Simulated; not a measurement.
Level of theory: DFT PBE, scalar-relativistic, plane waves, PAW. Settings: cutoff 420 eV, Γ-centred meshes spaced at most about 0.3 Å⁻¹, and about 0.25 Å⁻¹ or finer for metals (2π included), Gaussian smearing. No spin polarisation.

Energies over the elements count from the elements' standard structures at the same level, with no fitted energy shifts.

These are static total energies at zero pressure.

Other known phases may be missing.

Task: Which compounds of Ba and Y are stable? The compositions tried were Ba4Y, Ba3Y, BaY, BaY2, BaY3.

Result: Not one of these. All lie above the elements, the nearest, Ba3Y, by 0.206 eV/atom.
